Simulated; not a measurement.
A relaxed cell of Be3Te2Se is given with its symmetry left out. The cell was found from a proposed guess, not taken from experiment.

Theory: DFT PBE, scalar-relativistic, plane waves, PAW. Cutoff 420 eV, Γ-centred mesh, Gaussian smearing, no spin polarisation.

```
Be Te Se
1.0
     3.88587    0.00000    0.00000
    -1.94294    3.36527    0.00000
     0.00000    0.00000   19.20445
Be Te Se
6 4 2
Direct
  0.33333 0.66667 0.11759
  0.33333 0.66667 0.79136
  0.66667 0.33333 0.96504
  0.66667 0.33333 0.61759
  0.33333 0.66667 0.46504
  0.66667 0.33333 0.29136
  0.33333 0.66667 0.66389
  0.66667 0.33333 0.83673
  0.33333 0.66667 0.33673
  0.66667 0.33333 0.16389
  0.33333 0.66667 0.00040
  0.66667 0.33333 0.50040
```

Formation energies are uncorrected and refer to the elements' standard structures at the same level.

**Question.** What space group does it have?

**Answer.** P6_3mc (No. 186), with Te and Se ordered on wurtzite sites. Conventional cell: a = 3.886 Å, c = 19.204 Å. Be on its first site is surrounded by 1 Se at 2.25 Å and 3 Te at 2.41 Å; Be on its second site is surrounded by 4 Te at 2.41–2.45 Å; Te on its first site has 4 Be at 2.41–2.45 Å; Se has 4 Be at 2.25–2.34 Å; 2 more sites not described.

**Question.** How far does it lie from the elements in energy?

**Answer.** −0.463 eV/atom.

**Question.** Is it a metal?

**Answer.** No, the gap on the 12×12×2 mesh is 2.05 eV.

The last run used a 12×12×2 mesh (in the run's order of axes) for its 12-atom cell and Gaussian smearing of 0.02 eV. These runs have no spin–orbit coupling, which can matter for Te. Kohn–Sham gaps at this level usually fall short of measured ones. The missing spin–orbit coupling can work the other way here. The reference forms of Se and Te are held partly by dispersion forces, which this level lacks. Symmetry constrained the relaxation, so the result can be a saddle point. Another cell of the same search, in Imm2, lies 19 meV/atom lower, so this cell isn't the stable form at this level.

Cost: 3 of the runs behind this (PBE cell relaxation; inputs of 6 to 12 atoms) took 16 s to 2.1 min of wall time each, on one thread of Intel Xeon 6975P-C (Granite Rapids). Launch command: `dft run input.yaml --threads 1 --pin off --max-ram 2560MiB --backend cpu --events-out ev --progress --plain --runs-dir out`. The hosts were shared, so the times are rough. The program was a development build.
